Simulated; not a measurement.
The calculation used DFT PBE, scalar-relativistic, plane waves, PAW. Cutoff 420 eV, Γ-centred meshes of about 0.25 Å⁻¹ or finer for metals and 0.3 Å⁻¹ for insulators (2π included), Gaussian smearing. No spin polarisation.

Structures of Sn4C, relaxed with PBE:

#1. Space group P-3m1 (No. 164), trigonal, a = 3.472 Å, c = 10.931 Å. Sn on its first site is surrounded by 3 C at 2.42 Å and 12 Sn at 3.38–3.47 Å; Sn on its second site is surrounded by 12 Sn at 3.32–3.47 Å; around C lie 6 Sn at 2.42 Å.

#2. Space group P-43m (No. 215), cubic, a = 5.030 Å. Sn has 1 C at 2.19 Å and 12 Sn at 3.53–3.58 Å; C has 4 Sn at 2.19 Å.

#3. Space group Cmmm (No. 65), orthorhombic, a = 7.061 Å, b = 9.698 Å, c = 3.438 Å. Sn on a site of symmetry m2m is surrounded by 1 C at 2.44 Å and 12 Sn at 3.43–3.53 Å; Sn on a site of symmetry 2mm has 2 C at 2.41 Å and 12 Sn at 3.37–3.69 Å; C has 6 Sn at 2.41–2.44 Å.

With PBE the energies per atom relative to #1 are: #2 +88 meV, #3 +48 meV.

Task: Does r2SCAN, as single points on these cells at 500 eV, keep the order?

Result: The order stays #1 < #3 < #2.

```csv
cell,group,"coarse PBE screen (meV/atom, to 10)","PBE, fine mesh (meV/atom)",r2SCAN at the PBE cell (meV/atom),r2SCAN pressure (GPa),gap PBE (eV),gap r2SCAN (eV)
#1,P-3m1,0,0,0,-1.7,0.00,0.00
#2,P-43m,60,88,96,-1.3,0.00,0.00
#3,Cmmm,20,48,65,-1.4,0.00,0.00
```

Energies count from #1, gaps are read on the mesh, and pressure is positive in compression.

Even the lowest cell shown lies +0.55 eV/atom against the elements' standard structures at this level. Cells relaxed within their symmetry can be saddle points.

Wall-clock times, where recorded: r2SCAN single point (3 runs, 5 atoms), 18 to 45 s each on one thread; PBE cell relaxation (3 runs, 5 atoms), 45 s to 3.3 min each on one thread; PBE phonon run, 4.9 min on 3 threads. They ran on Arm Neoverse V2. Launch command of the longest: `dft run input.yaml --threads 3 --pin off --max-ram 7680MiB --backend cpu --events-out ev --progress --plain --runs-dir out`. Each time covers all that its run computed. The hosts were shared, so the times are rough. The program was a development build.
